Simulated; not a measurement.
# The F-GeGe-F chair monolayer under a gate

Aim: charge, voltage and capacitance of the F-GeGe-F chair monolayer in a field-effect set-up.

Calculated with an electronic-structure code; plane-wave DFT, PBE-D3(BJ), built-in PAW.

**1. Set-up**

The cell holds 4 atoms: 2 F and 2 Ge. Cell: a = 3.960 Å, b = 3.960 Å, c = 39.640 Å, α = 90.0°, β = 90.0°, γ = 120.0°. Vacuum lies along c.

**2. Relaxation**

The starting cell is a guess, so the in-plane lattice and the atoms are relaxed first, with the slab cut off from its images along the normal.

Contents of input.yaml:

```yaml
crystal:
  lattice:
    - [3.96, 0.0, 0.0]
    - [-1.98, 3.429460599, 0.0]
    - [0.0, 0.0, 39.6399999988]
  atoms:
    - { symbol: F, position: [0.6666666667, 0.3333333333, 0.4452573159] }
    - { symbol: Ge, position: [0.6666666667, 0.3333333333, 0.4899091826] }
    - { symbol: Ge, position: [0.3333333333, 0.6666666667, 0.5100908174] }
    - { symbol: F, position: [0.3333333333, 0.6666666667, 0.5547426841] }
  periodic: [true, true, false]
kpoints:
  mp_grid: { grid: [12, 12, 1] }
hamiltonian:
  xc: pbe
  dispersion: d3bj
scf:
  occupations: { method: fermi_dirac, width: 0.05 }
  convergence: { dr2_threshold: 1.0e-09 }
relax:
  f_tol: 0.004
  max_steps: 90
  cell: {}
output:
  write_potential: true
  write_density: true
  volumetric_format: npy
```

On the command line:

```bash
$ dft run input.yaml --threads 4 --pin off --max-ram 6144MiB --backend cpu --events-out ev --progress --plain --runs-dir out
```

Numbers of over 12 decimals in the logs are rounded to 6 here.

The program printed:

```text
Warning: relax.cell: scf.convergence.dr2_threshold = 1e-9 eV is looser than the 1.94518848032e-10 eV advised for a relaxation that steers and ends on the stress (1e-10 eV for each atom of the cell: 4, times the square of relax.cell.stress_2d_tol = 0.05 N/m over 14.3 Å (the atoms' height at the walk's start and 5 Å past either face), 3.487e-2 GPa, over a crystal's default 0.05). What an SCF threshold leaves in a stress goes as its square root, and in the free energy as the threshold itself, and one threshold admits the most on a small cell: [figures from the program's tests cut] Set scf.convergence.dr2_threshold to 1.94518848032e-10 eV or tighter. [rest of the remark cut]
Engine: dft, x86_64-unknown-linux-gnu
Pseudopotentials: kind: paw
Pseudopotential: F, paw, valence charge 7, recommended cutoff 420 eV (normal), F.paw
Pseudopotential: Ge, paw, valence charge 14, recommended cutoff 420 eV (normal), Ge.paw
Functional definition: PBE
  parameter kappa = 0.804
  parameter beta = 0.066725
  exchange = pbe_x(kappa = kappa, mu = beta*pi^2/3)
  correlation = pbe_c(beta = beta)
Crystal: 4 atoms, lattice volume = 538.338 Å³
Basis set: ecut = 420 eV, 10645 PW (Γ), exchange–correlation on 54×54×540 points (8 copies of the dense FFT grid, shifted against one another)
Bands: 26, of which v1, the nominal top of the filled ones, is band 21 counted from 1 (20 counted from 0)
Symmetry: 12 space group operations
Space group: P-3m1 (ITA 164), of the structure as read, at distance tolerance 8.1e-5 Å
k-points: 19 of 144
Non-local potential: F, projectors of the file, l = 0: 2, l = 1: 2, l = 2: 1
Non-local potential: Ge, projectors of the file, l = 0: 2, l = 1: 2, l = 2: 3, l = 3: 1
PAW form: soft (Blöchl's): semilocal exchange-correlation on the pseudo side does not see the compensation charge
PAW one-centre angular grid: F, 110 points (default); XC on 64 Gauss nodes
PAW one-centre angular grid: Ge, 590 points (default); XC on 64 Gauss nodes
Initial density: superposition of atomic densities (neutral atoms: chi_scale 0, normalization atom), corrected by the library's trained network
Initial wavefunctions: pseudopotential atomic-orbital guess
Functional: x = pbe(κ = 0.804, μ = 0.219515), c = pbe(β = 0.066725)
SCF iter   1: F=—  HF=-10206.680804 eV  |F-HF|=—  |Δ(HF+E_count)|=         —  Δρ=2.01e-3  dr2=1.68e-2  ethr=1.77e-3  ⟨swp⟩=10.5  Hψ=2899  notcnv=0
preconditioner: auto → Resta (q_TF=auto, 1.783 Å⁻¹)  ε∞=1.2  [insulator: Δε(μ)=0.832 eV  Ē_g=20.911 eV  σ=0.050 eV  W_gap=1.00  n_scr=22 (ndim 8)  ℏωp=10.4 eV  f_vac=0.841  D(μ)=0.00/eV (n_scr^D=0)  ε∞_Penn≈1.2  vacuum switching on, ρ_ref=3.2e-2 e/Å³]
SCF iter   2: F=—  HF=-10206.681495 eV  |F-HF|=—  |Δ(HF+E_count)|=   6.91e-4  Δρ=1.15e-3  dr2=5.14e-3  ethr=4.00e-5  ⟨swp⟩=3.5  Hψ=1267  notcnv=0  defer=10
SCF iter   3: F=—  HF=-10206.681196 eV  |F-HF|=—  |Δ(HF+E_count)|=   2.99e-4  Δρ=5.96e-4  dr2=1.36e-3  ethr=1.22e-5  ⟨swp⟩=2.9  Hψ=854  notcnv=0  defer=10
SCF iter   4: F=—  HF=-10206.681431 eV  |F-HF|=—  |Δ(HF+E_count)|=   2.35e-4  Δρ=1.92e-4  dr2=1.46e-4  ethr=3.23e-6  ⟨swp⟩=2.8  Hψ=810  notcnv=0  defer=10
SCF iter   5: F=—  HF=-10206.681636 eV  |F-HF|=—  |Δ(HF+E_count)|=   2.05e-4  Δρ=5.12e-5  dr2=1.00e-5  ethr=3.47e-7  ⟨swp⟩=3.2  Hψ=1000  notcnv=0  defer=10
SCF iter   6: F=—  HF=-10206.681638 eV  |F-HF|=—  |Δ(HF+E_count)|=   2.48e-6  Δρ=9.93e-6  dr2=3.80e-7  ethr=2.39e-8  ⟨swp⟩=2.7  Hψ=829  notcnv=0  defer=10
SCF iter   7: F=—  HF=-10206.681660 eV  |F-HF|=—  |Δ(HF+E_count)|=   2.22e-5  Δρ=1.73e-6  dr2=8.75e-9  ethr=9.05e-10  ⟨swp⟩=3.4  Hψ=992  notcnv=0  defer=10
SCF iter   8: F=-10206.681660 eV  HF=-10206.681660 eV  |F-HF|=2.21e-9  |Δ(HF+E_count)|=   3.63e-8  Δρ=2.22e-7  dr2=1.33e-10  ethr=2.38e-12  ⟨swp⟩=11.2  Hψ=3753  notcnv=0
SCF 1 converged in 8 iterations: F = -10206.681660 eV  dr2 = 1.33e-10
  greatest PAW one-centre occupation: 0.999 electrons in one spin orbital (limit 2), on the Ge atom at site 2 (counted from 0), in its partial waves of l = 2
relax step   1: F+E_penalty+E_count = -10206.68166038 eV  Δ(F+E_penalty+E_count) = +0.000e0 eV  max|allowed force component| = 3.125e-1 eV/Å  Δτ_max = 0.0000 Å  P = +3.352 N/m  Ω = 538.338 Å³  fix = [c, alpha, beta]  reactions: c +0.000 N/m  (8 SCF iters, accepted)
Crystal: 4 atoms, lattice volume = 579.023 Å³
Basis set: ecut = 420 eV, 11257 PW (Γ), exchange–correlation on 54×54×540 points (8 copies of the dense FFT grid, shifted against one another)
Initial density: handed on by an earlier stage of this run
Initial wavefunctions: those handed on with the density
iter 1 solved again at ethr=4.59e-4 eV; its pass at ethr=3.10e-3 eV (dr2=1.93e-1 eV) is discarded
SCF iter   1: F=—  HF=-10206.882894 eV  |F-HF|=—  |Δ(HF+E_count)|=         —  Δρ=1.07e-2  dr2=1.96e-1  ethr=4.59e-4  ⟨swp⟩=2.1  Hψ=3142  notcnv=0
preconditioner: auto → Resta (q_TF=auto, 1.762 Å⁻¹)  ε∞=1.2  [insulator: Δε(μ)=0.328 eV  Ē_g=20.904 eV  σ=0.050 eV  W_gap=0.92  n_scr=22 (ndim 8)  ℏωp=10.0 eV  f_vac=0.852  D(μ)=0.03/eV (n_scr^D=0)  ε∞_Penn≈1.2  vacuum switching on, ρ_ref=3.2e-2 e/Å³]
SCF iter   2: F=—  HF=-10206.848012 eV  |F-HF|=—  |Δ(HF+E_count)|=   3.49e-2  Δρ=5.16e-3  dr2=5.50e-2  ethr=4.59e-4  ⟨swp⟩=3.3  Hψ=885  notcnv=0
SCF iter   3: F=—  HF=-10206.845128 eV  |F-HF|=—  |Δ(HF+E_count)|=   2.88e-3  Δρ=2.83e-3  dr2=1.81e-2  ethr=1.31e-4  ⟨swp⟩=2.8  Hψ=1021  notcnv=0  defer=16
SCF iter   4: F=—  HF=-10206.842492 eV  |F-HF|=—  |Δ(HF+E_count)|=   2.64e-3  Δρ=5.44e-4  dr2=4.20e-4  ethr=4.31e-5  ⟨swp⟩=2.7  Hψ=806  notcnv=0  defer=16
SCF iter   5: F=—  HF=-10206.842616 eV  |F-HF|=—  |Δ(HF+E_count)|=   1.24e-4  Δρ=6.64e-5  dr2=9.62e-6  ethr=1.00e-6  ⟨swp⟩=3.1  Hψ=901  notcnv=0  defer=16
SCF iter   6: F=—  HF=-10206.842563 eV  |F-HF|=—  |Δ(HF+E_count)|=   5.30e-5  Δρ=2.13e-5  dr2=1.32e-6  ethr=2.29e-8  ⟨swp⟩=2.9  Hψ=932  notcnv=0  defer=16
SCF iter   7: F=—  HF=-10206.842580 eV  |F-HF|=—  |Δ(HF+E_count)|=   1.62e-5  Δρ=7.42e-6  dr2=1.59e-7  ethr=3.14e-9  ⟨swp⟩=3.0  Hψ=976  notcnv=0  defer=16
SCF iter   8: F=—  HF=-10206.842580 eV  |F-HF|=—  |Δ(HF+E_count)|=   3.84e-8  Δρ=2.14e-6  dr2=1.30e-8  ethr=3.78e-10  ⟨swp⟩=3.2  Hψ=1076  notcnv=0  defer=16
SCF iter   9: F=-10206.842580 eV  HF=-10206.842580 eV  |F-HF|=1.27e-11  |Δ(HF+E_count)|=   4.73e-9  Δρ=2.25e-7  dr2=1.39e-10  ethr=2.38e-12  ⟨swp⟩=9.6  Hψ=4157  notcnv=0
SCF 2 converged in 9 iterations: F = -10206.842580 eV  dr2 = 1.39e-10
[...]
relax step   5: F+E_penalty+E_count = -10206.87019700 eV  Δ(F+E_penalty+E_count) = -3.422e-4 eV  max|allowed force component| = 4.206e-3 eV/Å  Δτ_max = 0.0016 Å  P = -0.007 N/m  Ω = 600.313 Å³  energy of the carried Pulay correction = -1.967e-2 eV  fix = [c, alpha, beta]  reactions: c -0.000 N/m  (7 SCF iters, accepted)
relax step   6: F+E_penalty+E_count = -10206.87023974 eV  Δ(F+E_penalty+E_count) = -4.274e-5 eV  max|allowed force component| = 1.882e-4 eV/Å  Δτ_max = 0.0002 Å  P = -0.001 N/m  Ω = 600.176 Å³  energy of the carried Pulay correction = -1.963e-2 eV  fix = [c, alpha, beta]  reactions: c -0.000 N/m  (4 SCF iters, accepted)
relax step   7: F+E_penalty+E_count = -10206.91570317 eV  Δ(F+E_penalty+E_count) = -4.546e-2 eV  max|allowed force component| = 1.076e-3 eV/Å  Δτ_max = 0.0000 Å  P = +0.626 N/m  Ω = 600.176 Å³  fix = [c, alpha, beta]  reactions: c +0.000 N/m  stress off target by 6.26e-1 N/m on what of the cell is left free  SCF on the basis re-selected at this cell (its energy is not comparable with the rows above)  (8 SCF iters)
relax step   8: F+E_penalty+E_count = -10206.91954706 eV  Δ(F+E_penalty+E_count) = -3.844e-3 eV  max|allowed force component| = 6.309e-3 eV/Å  Δτ_max = 0.0075 Å  P = +0.204 N/m  Ω = 612.333 Å³  energy of the carried Pulay correction = -4.011e-3 eV  fix = [c, alpha, beta]  reactions: c +0.000 N/m  (7 SCF iters, accepted)
relax step   9: F+E_penalty+E_count = -10206.91818139 eV  Δ(F+E_penalty+E_count) = +1.366e-3 eV  max|allowed force component| = 1.698e-2 eV/Å  Δτ_max = 0.0073 Å  P = +0.032 N/m  Ω = 618.423 Å³  energy of the carried Pulay correction = -6.307e-3 eV  fix = [c, alpha, beta]  reactions: c +0.000 N/m  (7 SCF iters, accepted)
relax step  10: F+E_penalty+E_count = -10206.91814167 eV  Δ(F+E_penalty+E_count) = +3.972e-5 eV  max|allowed force component| = 6.751e-3 eV/Å  Δτ_max = 0.0039 Å  P = -0.005 N/m  Ω = 618.810 Å³  energy of the carried Pulay correction = -6.460e-3 eV  fix = [c, alpha, beta]  reactions: c -0.000 N/m  (6 SCF iters, accepted)
relax step  11: F+E_penalty+E_count = -10206.91817742 eV  Δ(F+E_penalty+E_count) = -3.575e-5 eV  max|allowed force component| = 1.136e-4 eV/Å  Δτ_max = 0.0005 Å  P = +0.000 N/m  Ω = 618.727 Å³  energy of the carried Pulay correction = -6.427e-3 eV  fix = [c, alpha, beta]  reactions: c +0.000 N/m  (5 SCF iters, accepted)
iter 1 solved again at ethr=1.35e-7 eV; its pass at ethr=3.10e-3 eV (dr2=5.68e-5 eV) is discarded
SCF iter   1: F=—  HF=-10206.900500 eV  |F-HF|=—  |Δ(HF+E_count)|=         —  Δρ=3.50e-4  dr2=2.58e-5  ethr=1.35e-7  ⟨swp⟩=5.4  Hψ=4729  notcnv=0
preconditioner: auto → LDOS  [insulator: Δε(μ)=0.940 eV  Ē_g=20.598 eV  σ=0.050 eV  W_gap=0.69  n_scr=50 (ndim 8)  ℏωp=9.7 eV  f_vac=0.852  D(μ)=0.22/eV (n_scr^D=2)  ε∞_Penn≈1.2  β→1.0]
SCF iter   2: F=—  HF=-10206.925231 eV  |F-HF|=—  |Δ(HF+E_count)|=   2.47e-2  Δρ=4.73e-5  dr2=7.90e-6  ethr=6.14e-8  ⟨swp⟩=3.5  Hψ=1190  notcnv=0  defer=1
SCF iter   3: F=—  HF=-10206.925149 eV  |F-HF|=—  |Δ(HF+E_count)|=   8.21e-5  Δρ=3.55e-5  dr2=5.65e-6  ethr=1.88e-8  ⟨swp⟩=2.9  Hψ=815  notcnv=0  defer=1
SCF iter   4: F=—  HF=-10206.925221 eV  |F-HF|=—  |Δ(HF+E_count)|=   7.21e-5  Δρ=5.59e-6  dr2=1.66e-7  ethr=1.35e-8  ⟨swp⟩=2.3  Hψ=663  notcnv=0  defer=1
SCF iter   5: F=—  HF=-10206.925083 eV  |F-HF|=—  |Δ(HF+E_count)|=   1.38e-4  Δρ=1.07e-6  dr2=7.05e-9  ethr=3.95e-10  ⟨swp⟩=2.8  Hψ=862  notcnv=0  defer=1
SCF iter   6: F=-10206.925084 eV  HF=-10206.925084 eV  |F-HF|=2.54e-8  |Δ(HF+E_count)|=   8.25e-7  Δρ=1.77e-7  dr2=1.34e-10  ethr=2.38e-12  ⟨swp⟩=16.7  Hψ=4091  notcnv=0
SCF 12 converged in 6 iterations: F = -10206.925084 eV  dr2 = 1.34e-10
  greatest PAW one-centre occupation: 0.998 electrons in one spin orbital (limit 2), on the Ge atom at site 2 (counted from 0), in its partial waves of l = 2
relax step  12: F+E_penalty+E_count = -10206.92508404 eV  Δ(F+E_penalty+E_count) = -6.907e-3 eV  max|allowed force component| = 1.384e-4 eV/Å  Δτ_max = 0.0000 Å  P = +0.037 N/m  Ω = 618.727 Å³  fix = [c, alpha, beta]  reactions: c +0.000 N/m  stress off target by 3.70e-2 N/m on what of the cell is left free  SCF on the basis re-selected at this cell (its energy is not comparable with the rows above)  (6 SCF iters)
basis re-selected at this cell: Δ(F+E_penalty+E_count) = -6.907e-3 eV, ΔP = +0.037 N/m vs the last step (what re-selecting the basis moved, of the pressure what is left beyond the Pulay correction that the steps carried, after the strain that the cell walked since its last selection, with what the two solves' SCF thresholds leave and, on support functions, any second-order correction that the steps lacked; it is no m [...]
WARN: The output density's exchange-correlation potential varies sharply where the density is thin. Do not read a vacuum level from v_tot or v_xc, or from such a field of the output density. On a cell that repeats whose density bears no net charge and no dipole along the vacuum's axis use v_es (v_loc + v_h of the components); under efield.dipole_correction with no amplitude use v_es + v_field, which holds any externa [...]
SCF converged after 6 iterations
Free energy (F): -10206.925084 eV
Harris-Foulkes:  -10206.925084 eV  (|F-HF|=2.54e-8)
Internal energy: -10206.923191 eV  (E = F + TS)
E sigma→0 (E₀):  -10206.924138 eV
Entropy (-TS):   -0.001893 eV (-0.473 meV/atom)
Fermi energy:    -7.030686 eV
--- Per-component energies (eV) ---
  E_band       = -961.415360
  E_kinetic    = 631.639387
  E_local      = -93258.829352  (includes V_loc(G=0)·N_el)
  E_nonlocal   = 984.141564
  E_hartree    = 45884.523754
  E_xc         = -308.296624
  E_vxc        = -330.408822  (∫ρ·V_xc dr)
  E_paw        = -4440.354087  (= ΣΔE_a)
  E_vpaw       = -757.009749  (= ΣTr[D̂ρ^β])
  E_aug_tail   = 0.004726  (compensation charges beyond the density's cutoff)
  E_ewald      = 40300.569932
  E_disp       = -0.322492  (pairwise vdW)
  E_smearing   = -0.001893  (= −TS)
  E_closure    = -0.000000  (closes the sum)
  Σ components = -10206.925084   (vs F -10206.925084, Δ=0.00e0)
--- Forces (eV/Å), atoms counted from 1 ---
  atom   1  F     -0.00000000     0.00000000     0.00005088
  atom   2  Ge    -0.00000000     0.00000000    -0.00013844
  atom   3  Ge     0.00000000    -0.00000000     0.00013844
  atom   4  F      0.00000000    -0.00000000    -0.00005088
  max |Σ_I F_I| component: 3.70e-17 eV/Å
--- 2D stress c σ (N/m, compression-positive) ---
        0.037049       0.000000       0.000000
        0.000000       0.037049       0.000000
        0.000000       0.000000       0.000000
  P = ½ c Tr σ = 0.0370 N/m
--- Band table (eV; the first three rows and the last of 19) ---
  k-point 0: bands = [... 17 lower, -10.9022, -10.9022, -7.1468, -7.0704, -7.0704, -5.0800, -3.0832, -3.0832, ... 1 higher]
  k-point 1: bands = [... 17 lower, -10.9021, -10.8952, -8.1369, -7.1810, -6.1284, -4.9653, -3.1146, -2.8281, ... 1 higher]
  k-point 2: bands = [... 17 lower, -10.9034, -10.8783, -9.0289, -7.4360, -5.4891, -4.7059, -2.8594, -2.1481, ... 1 higher]
  k-point 18: bands = [... 17 lower, -11.0111, -10.5649, -10.5649, -9.1006, -2.5570, -2.5570, -1.5484, -1.5484, ... 1 higher]
  the weakly bound empty levels are not read free of the cell's end (no_gap_told)
--- Relaxed structure (10 steps of the walk, 10 accepted, 2 SCFs on fresh bases) ---
  F+E_penalty+E_count = -10206.92508404 eV   max|allowed force component| = 1.384e-4 eV/Å   (the final SCF, on the basis selected at the relaxed cell)
  cell:  # Å, volume = 618.7271 Å³
    - [4.245388, 0.0, 0]
    - [-2.122694, 3.676614, 0]
    - [0, 0, 39.6399999988]
  atoms:
    - { symbol: F, position: [0.666667, 0.333333, 0.447862] }
    - { symbol: Ge, position: [0.666667, 0.333333, 0.492520] }
    - { symbol: Ge, position: [0.333333, 0.666667, 0.507480] }
    - { symbol: F, position: [0.333333, 0.666667, 0.552138] }
```

The job ended after 44 s (4 threads of Intel Xeon Platinum 8375C at 2.90GHz (Ice Lake), shared host; peak memory 1.1 GiB).

Step by step:

| step | energy less that of the first step (eV) | largest force component (eV/Å) | volume (Å³) |
| --- | --- | --- | --- |
| 1 | 0.0000 | 0.3125 | 538.34 |
| 2 | -0.1609 | 0.2206 | 579.02 |
| 3 | -0.1777 | 0.2172 | 609.94 |
| 4 | -0.1882 | 0.0509 | 601.05 |
| 5 | -0.1885 | 0.0042 | 600.31 |
| 6 | -0.1886 | 0.0002 | 600.18 |
| 7* | -0.2340 | 0.0011 | 600.18 |
| 8 | -0.2379 | 0.0063 | 612.33 |
| 9 | -0.2365 | 0.0170 | 618.42 |
| 10 | -0.2365 | 0.0068 | 618.81 |
| 11 | -0.2365 | 0.0001 | 618.73 |
| 12* | -0.2434 | 0.0001 | 618.73 |

Relaxation steps marked * repeat the geometry before them on a plane-wave basis chosen anew for their cell, so energy and pressure can jump there.

Forces are held to the 12 operations that the run works with; a distortion that breaks them can't arise in this run.

| cell as run | before | after | change |
| --- | --- | --- | --- |
| a (Å) | 3.960 | 4.245 | +7.2 % |
| b (Å) | 3.960 | 4.245 | +7.2 % |

The atoms that moved most (Å, along periodic axes as changes of fractional coordinates times the final cell, across vacuum about the mean position):

| atom | dx | dy | dz | length |
| --- | --- | --- | --- | --- |
| Ge3 | 0.000 | 0.000 | -0.103 | 0.103 |
| Ge2 | 0.000 | 0.000 | 0.103 | 0.103 |
| F1 | 0.000 | 0.000 | 0.103 | 0.103 |
| F4 | 0.000 | 0.000 | -0.103 | 0.103 |

The relaxed structure:

```xyz
4
Lattice="4.2454 0.0000 0.0000 -2.1227 3.6766 0.0000 0.0000 0.0000 39.6400" Properties=species:S:1:pos:R:3
F     2.1227    1.2255   17.7532
Ge    2.1227    1.2255   19.5235
Ge    0.0000    2.4511   20.1165
F     0.0000    2.4511   21.8868
```

This step gave:

```
energy at zero smearing : -10206.9241 eV
```

The lattice constant a goes from 3.960 to 4.245 Å.

(Part 1 of 3 ends here.)

[Logs are printed without paths, hosts, clocks, repeated set-up lines and the standing remarks that a program may print on its own settings, such as how far it seeks lower states.]

[Hosts, paths, dates, database ids (printed as entryN), source tags and the programs' standing remarks are cut or masked in the printed files.]

[Maps of the electrostatic potential energy from the program leave out the sawtooth potential of an applied field or a dipole correction, so their vacuum need not be flat; planar profiles and work functions include it.]
